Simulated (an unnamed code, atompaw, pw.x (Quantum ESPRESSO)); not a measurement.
Equation-of-state test of one PAW (atompaw) potential (nitrogen (N))

nitrogen (N), PAW, made with atompaw 4.2.0.5 (PBE, scalar-relativistic). Core [He], reference 2s2 2p3. Waves: 2s (bound): rc 1.20 bohr; 2s channel at 2.65 Ry: rc 1.20 bohr; 2p (bound): rc 2.90 bohr; 2p channel at -0.15 Ry: rc 2.65 bohr; 3d channel at -0.15 Ry: rc 2.90 bohr; 3d channel at 1.8 Ry: rc 2.90 bohr. Local part: bessel scheme, radius 2.15 bohr. Core correction: smooth core density matched at 2.60 bohr. Augmentation charge: sinc compensation charge, radius 2.50 bohr; PAW radius 2.90 bohr; waves and projectors: modrrkj vanderbiltortho.

Atomic tests: cutoffs needed: 12 Ry and 18 Ry (the cutoffs (Ry, on a coarse ladder) from which the occupation-weighted sum of valence levels, in a spherical-Bessel basis at the reference potential, stays within 10 and 1 mRy of its value at 400 Ry); ghost test: no extra level below or beside the all-electron valence levels (s, p, d, f tested) (spherical-Bessel basis up to 400 Ry, 20 bohr box); lowest eigenvalue of the overlap operator: 0.12 (d channel).

Crystal test: sc N in pw.x 7.5, no spin, 17³ k-points, Fermi–Dirac smearing 0.01 Ry, cutoffs 40/400 Ry. The lattice is a test structure that the element need not adopt, and mesh and smearing are coarse. Spin polarisation is left out.

pw.x input:

```
&control
  calculation='scf', prefix='x', pseudo_dir='./', outdir='./tmp', tstress=.true., disk_io='low'
/
&system
  ibrav=0, nat=1, ntyp=1, ecutwfc=40, ecutrho=400, nbnd=9,
  occupations='smearing', smearing='fd', degauss=0.01
/
&electrons
  conv_thr=1e-09, mixing_beta=0.4, electron_maxstep=70
/
ATOMIC_SPECIES
N 1.0 N.UPF
CELL_PARAMETERS angstrom
  1.88238568 0.00000000 0.00000000
  0.00000000 1.88238568 0.00000000
  0.00000000 0.00000000 1.88238568
ATOMIC_POSITIONS crystal
N 0.0000 0.0000 0.0000
K_POINTS automatic
17 17 17 0 0 0
```

```bash
pw.x < N.scf.in > N.scf.out
```

Task: How does the run end?

Result: Failed (cdiaghg: S matrix not positive definite). The largest radius (2.90 bohr) exceeds half the bond length (1.78 bohr), so the spheres overlap, which is one possible source of error among others. The log shows:

```
Message from routine setup:
     using ibrav=0 with symmetry is DISCOURAGED, use correct ibrav instead
     lattice parameter (alat)  =       3.5572  a.u.
     unit-cell volume          =      45.0114 (a.u.)^3
     number of electrons       =         5.00
     number of Kohn-Sham states=            9
     kinetic-energy cutoff     =      40.0000  Ry
     charge density cutoff     =     400.0000  Ry
     scf convergence threshold =      1.0E-09
     Exchange-correlation= SLA PW PBX PBC
     number of k points=   165  Fermi-Dirac smearing, width (Ry)=  0.0100
     Error in routine cdiaghg (35):
     S matrix not positive definite
```
